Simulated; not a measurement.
**Spinel alloy of CdIn2S4 and MgIn2S4 (3 of 8 Cd sites exchanged), 56 atoms**

PAW, plane waves. PBEsol relaxation of volume and atoms (shape held) at the single k point (¼, ¼, ¼) without its symmetry partners; single points on the relaxed atoms at the Γ point alone, onto which points of the small cell's zone fold. Arrangement: quasirandom. No spin–orbit coupling unless named.

Relaxed structure:

```
CELL_PARAMETERS angstrom
10.81539 0.00000 0.00000
0.00000 10.81539 0.00000
0.00000 0.00000 10.81539
ATOMIC_POSITIONS crystal
Cd 0.87488 0.37461 0.37406
Cd 0.37499 0.87412 0.37406
Cd 0.12580 0.12573 0.12527
Cd 0.62568 0.12521 0.62551
Cd 0.12545 0.62528 0.62523
In 0.50086 0.99935 0.99905
In 0.74863 0.25017 0.99908
In 0.74971 0.99763 0.24730
In 0.99959 0.50066 0.99900
In 0.25039 0.74831 0.99902
In 0.99953 0.99922 0.50036
In 0.50046 0.50007 0.50000
In 0.25089 0.25041 0.50148
In 0.25208 0.50023 0.24762
In 0.50058 0.25176 0.24772
In 0.75003 0.74968 0.49990
In 0.24929 0.00063 0.75066
In 0.74897 0.50160 0.75217
In 0.99789 0.74947 0.24721
In 0.00103 0.24899 0.75073
In 0.50194 0.74851 0.75229
S 0.50911 0.00984 0.23972
S 0.74104 0.23970 0.23964
S 0.50698 0.24192 0.00579
S 0.74246 0.00737 0.00559
S 0.01016 0.50887 0.23963
S 0.23997 0.74074 0.23954
S 0.00763 0.74223 0.00546
S 0.24223 0.50664 0.00575
S 0.00730 0.00692 0.74259
S 0.24313 0.24271 0.74354
S 0.00965 0.24044 0.50974
S 0.24083 0.00920 0.50969
S 0.25998 0.25960 0.25938
S 0.49387 0.49359 0.25719
S 0.49167 0.25921 0.48958
S 0.25963 0.49123 0.48950
S 0.50731 0.50685 0.74268
S 0.74348 0.74308 0.74299
S 0.50936 0.74081 0.51057
S 0.74118 0.50897 0.51045
S 0.75628 0.75607 0.25672
S 0.99047 0.99020 0.25840
S 0.99065 0.75831 0.48914
S 0.75860 0.99032 0.48921
S 0.75953 0.26005 0.75900
S 0.99025 0.49049 0.75866
S 0.99006 0.25927 0.99113
S 0.75733 0.49274 0.99349
S 0.26035 0.75913 0.75898
S 0.49078 0.98982 0.75871
S 0.49298 0.75706 0.99361
S 0.25952 0.98975 0.99110
Mg 0.37546 0.37511 0.87478
Mg 0.87543 0.87521 0.87487
Mg 0.62499 0.62465 0.12426
```

(1) What are the mean bond lengths by pair (pairs within 1.2 times the sum of covalent radii, less contacts 15 % beyond the pair's median; cation–cation pairs of compounds aside; long ionic contacts are cut short by that bound)?

(2) What gap lies between the top filled and the lowest empty level in the single points?

Results:

(1) Cd–S 2.521 ± 0.005 Å (standard deviation, 20 bonds); In–S 2.615 ± 0.007 Å (standard deviation, 96 bonds); Mg–S 2.470 ± 0.002 Å (standard deviation, 12 bonds).

(2) HSE06 2.67 eV (6.4 min on 8 threads of Neoverse-V1).
